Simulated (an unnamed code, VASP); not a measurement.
One calculation of MoS2, two programs

File INCAR:

```
SYSTEM = MoS2
PREC = Accurate
ENCUT = 520
EDIFF = 1E-6
ISMEAR = 0
SIGMA = 0.04
LREAL = .FALSE.
LASPH = .TRUE.
NELM = 100
ALGO = Normal
ISIF = 2
LWAVE = .FALSE.
LCHARG = .FALSE.
LDIPOL = .TRUE.
IDIPOL = 3
DIPOL = 0.5 0.5 0.645
GGA = CA
NBANDS = 20
```

File KPOINTS:

```
Automatic mesh
0
G
  12 12 1
  0 0 0
```

The input POSCAR:

```
MoS2
1.0
    3.1199601720      0.0000000000      0.0000000000
   -1.5599800860      2.7019647678      0.0000000000
    0.0000000000      0.0000000000     24.9032811654
S Mo
2 1
Direct
    0.6666666667      0.3333333333      0.5824445931
    0.6666666667      0.3333333333      0.7081300059
    0.0000000000      1.0000000000      0.6457148315
```

Input for the unnamed code:

```yaml
crystal:
  lattice:
    - [3.119960172, 0.0, 0.0]
    - [-1.559980086, 2.7019647678, 0.0]
    - [0.0, 0.0, 24.9032811654]
  atoms:
    - { symbol: S, position: [0.6666666667, 0.3333333333, 0.5824445931] }
    - { symbol: Mo, position: [0.0, 1.0, 0.6457148315] }
    - { symbol: S, position: [0.6666666667, 0.3333333333, 0.7081300059] }
basis:
  ecutwfc: 420
kpoints:
  mp_grid: { grid: [12, 12, 1] }
hamiltonian:
  xc: lda
scf:
  occupations: { method: gaussian, width: 0.04 }
  n_extra_bands: 7
  max_iter: 160
output:
  forces: true
  eigenvalues: true
efield:
  axis: 3
  dipole_correction: true
```

Alike in both runs: task single point; functional LDA; k mesh 12 × 12 × 1; occupations gaussian, width 0.04 eV; no spin polarisation.

|  | VASP | unnamed code |
| --- | --- | --- |
| version | VASP 6.6.1 | unnamed code |
| potentials or method | VASP PAW LDA potentials, release 64 (S, Mo_sv) | scalar-relativistic, plane waves, PAW |
| plane-wave cutoff (eV) | 520 | 420 |
| valence electrons in the cell | 26 | 26 |

```csv
,VASP,unnamed code,unnamed code less VASP
gap on the k mesh at the Fermi level (eV),1.89,1.88,-0.008
least direct gap on the mesh (eV),1.89,1.88,-0.008
rms of the force components (eV/Å),0.172,0.176,+0.0047
```

Cost of the runs:

- unnamed code: 4.4 s of wall time on 2 threads of an Arm Neoverse V2, started by `dft run input.yaml --threads 2 --pin off --max-ram 5120MiB --backend cpu --events-out ev --progress --plain --runs-dir out`.

Each time is that of a single run on a shared host, so it is rough. A run may also have computed things that aren't shown. The unnamed code was a development build. These times show the scale of the cost.
